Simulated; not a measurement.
**Mg₃Zn₂S₅ (I-4m2) at 2 levels of theory**

One geometry, relaxed with PBE; plane waves with PAW potentials, scalar-relativistic. No spin polarisation. Gaps are the least over mesh and band path; pressure is positive in compression.

```cif
data_structure
_symmetry_space_group_name_H-M 'I-4m2'
_symmetry_Int_Tables_number 119
_cell_length_a 3.9474
_cell_length_b 3.9474
_cell_length_c 28.1087
_cell_angle_alpha 90.000
_cell_angle_beta 90.000
_cell_angle_gamma 90.000
_cell_volume 437.99
loop_
_atom_site_label
_atom_site_type_symbol
_atom_site_symmetry_multiplicity
_atom_site_Wyckoff_symbol
_atom_site_fract_x
_atom_site_fract_y
_atom_site_fract_z
_atom_site_occupancy
Mg1 Mg 4 f 0.50000 0.00000 0.35405 1
Mg2 Mg 2 c 0.00000 0.50000 0.25000 1
Zn1 Zn 4 f 0.00000 0.50000 0.04700 1
S1 S 2 a 0.00000 0.00000 0.00000 1
S2 S 4 e 0.00000 0.00000 0.40591 1
S3 S 4 e 0.50000 0.50000 0.30204 1
```

| level | cutoff (eV) | k mesh | gap (eV) | pressure (GPa) |
| --- | --- | --- | --- | --- |
| PBE | 420 | 8×8×8 | 2.63 | 0.0 |

Task: What comes out on the same cell with r2SCAN?

Result:
```csv
level,cutoff (eV),k mesh,gap (eV),pressure (GPa)
r2SCAN,500,8×8×8,3.21,-1.5
```

It was reached by relaxing an invented guess, and it needn't be the stable form of this composition.

Wall-clock times with 10 atoms in the input, where recorded: PBE cell relaxation, 1.9 min; PBE single point, 3.8 min; r2SCAN single point, 7 min. They ran on 4 threads of Intel Xeon at 2.5 GHz (Skylake/Cascade Lake). This isn't a like-for-like benchmark. The hosts were shared, so the times are rough. The program was a development build.
